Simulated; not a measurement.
From the elastic tensor of ScAlN2 to moduli and sound speeds

Computed with DFT PBE, scalar-relativistic, plane waves, PAW. Settings: 420 eV plane-wave cutoff, Γ-centred 4×4×6 mesh, fixed occupations. No spin polarisation.

Space group Pna2_1 (No. 33), orthorhombic, a = 5.782 Å, b = 6.781 Å, c = 5.036 Å. Sc is surrounded by 4 N at 2.07–2.15 Å, 1 N at 2.89 Å, 5 Al at 3.10–3.27 Å and 2 Sc at 3.21 Å; Al has 4 N at 1.89–1.94 Å, 5 Sc at 3.10–3.27 Å, 1 N at 3.14 Å and 2 Al at 3.17 Å; N on its first site is surrounded by 2 Al at 1.89–1.91 Å and 2 Sc at 2.07–2.08 Å; around N on its second site lie 2 Al at 1.93–1.94 Å and 2 Sc at 2.14–2.15 Å.

The structure comes from a proposed guess, relaxed at this level; another structure or a mixture of phases may lie lower.

Relaxed-ion constants (GPa, on the Cartesian axes of the calculation):
C11 = 251.5, C12 = 152.5, C13 = 118.8, C22 = 260.1, C23 = 134.4, C33 = 154.2, C44 = 98.0, C55 = 86.4, C66 = 71.4 GPa; the others vanish.

Density 3.362 g/cm³; 16 atoms in 197.47 Å³.

With S = C⁻¹: B_V = (C11+C22+C33+2(C12+C13+C23))/9, G_V = (C11+C22+C33−C12−C13−C23+3(C44+C55+C66))/15, 1/B_R = S11+S22+S33+2(S12+S13+S23), 15/G_R = 4(S11+S22+S33−S12−S13−S23)+3(S44+S55+S66); Hill is their mean. Then v_l = √((B+4G/3)/ρ), v_t = √(G/ρ), v_m = [(2/v_t³+1/v_l³)/3]^(−1/3) and Θ = (ħ/k_B)·v_m·(6π²n/V)^(1/3) for n atoms in the volume V; E = 9BG/(3B+G), ν = (3B−2G)/(2(3B+G)) and A^U = 5G_V/G_R + B_V/B_R − 6.

- Bulk modulus, Voigt / Reuss / Hill: 164.1 / 146.2 / 155.1 GPa
- Shear modulus, Voigt / Reuss / Hill: 68.5 / 57.2 / 62.8 GPa
- Young's modulus: 166 GPa
- Poisson ratio: 0.322
- Pugh ratio B/G: 2.47 (over 1.75, the rule of thumb for ductile)
- Universal anisotropy index: 1.12
- Longitudinal and transverse sound speeds: 8430 and 4323 m/s
- Debye temperature from the mean sound speed: 624 K

Run time: the PBE elastic-constant run behind this (16 atoms in its input) took 38 min on one thread of Intel Xeon 6975P-C (Granite Rapids), with a peak memory of 0.87 GiB. Command: `dft run input.yaml --threads 1 --pin off --max-ram 2560MiB --backend cpu --events-out ev --progress --plain --runs-dir out`. The host was shared, and the program was a development build.
